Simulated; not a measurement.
**Structure search: one Mg₃Te₂O candidate**

These are results of DFT PBE, scalar-relativistic, plane waves, PAW, not measurements. Cutoff 420 eV, Gaussian smearing, Γ-centred meshes. Cell and atoms relax first on a coarse mesh, the cell is then made exact in the group found at 0.06 to 0.08 Å, and last on a converged mesh; the steps can't lower the symmetry of their start. No spin polarisation.

The cell of Mg₃Te₂O is invented: random cell by space group and Wyckoff sites (P-62m, No. 189). The dimensions are guesses.

```
Mg Te O
1.0
     6.43388    0.00000    0.00000
    -3.21694    5.57191    0.00000
     0.00000    0.00000    4.44371
Mg Te O
3 2 1
Direct
  0.64406 0.00000 0.00000
  0.00000 0.64406 0.00000
  0.35594 0.35594 0.00000
  0.33333 0.66667 0.00000
  0.66667 0.33333 0.00000
  0.00000 0.00000 0.00000
```

Formation energies are uncorrected and refer to the elements' standard structures at the same level (O₂ as a molecule).

Question: Describe the relaxed structure.

Answer: The symmetry stays P-62m (No. 189). The volume per atom grows by 83.1 %, from 26.6 to 48.6 Å³. The shortest distance goes from 2.08 Å (Mg–Te) to 1.91 Å (Mg–O). The ratio c/a of the conventional cell changes by a factor of 1.27. Conventional cell: a = 7.261 Å, c = 6.387 Å. Around Mg lie 1 O at 1.91 Å and 2 Te at 2.71 Å; around Te lie 3 Mg at 2.71 Å; O has 3 Mg at 1.91 Å.

```yaml
crystal:
  lattice:
    - [7.26095, 0.00000, 0.00000]
    - [-3.63048, 6.28817, 0.00000]
    - [0.00000, 0.00000, 6.38749]
  atoms:
    - { symbol: Mg, position: [0.73678, 0.00000, 0.00000] }
    - { symbol: Mg, position: [0.00000, 0.73678, 0.00000] }
    - { symbol: Mg, position: [0.26322, 0.26322, 0.00000] }
    - { symbol: Te, position: [0.33333, 0.66667, 0.00000] }
    - { symbol: Te, position: [0.66667, 0.33333, 0.00000] }
    - { symbol: O, position: [0.00000, 0.00000, 0.00000] }
```

Question: Give its energy and gap.

Answer: The formation energy is −1.108 eV/atom. The gap on the 6×6×4 mesh of the 6-atom cell is 1.54 eV.

The last run used Gaussian smearing of 0.02 eV. Weakly bound directions are ill-defined at this level, which has no dispersion term. These runs have no spin–orbit coupling, which can matter for Te. Kohn–Sham gaps at this level usually fall short of measured ones. The missing spin–orbit coupling can work the other way here. The reference form of Te is held partly by dispersion forces, which this level lacks. A structure relaxed within its symmetry needn't be a true minimum. Another cell of the same search, in Cmcm, lies 0.30 eV/atom lower, so this cell isn't the stable form at this level.

Run times: 4 of the runs behind this (PBE cell relaxation; inputs of 6 to 12 atoms) took 41 s to 12 min of wall time each, on one thread of Arm Neoverse V1. Launch command: `dft run input.yaml --threads 1 --pin off --max-ram 2560MiB --backend cpu --events-out ev --progress --plain --runs-dir out`. The hosts were shared, and the program was a development build.
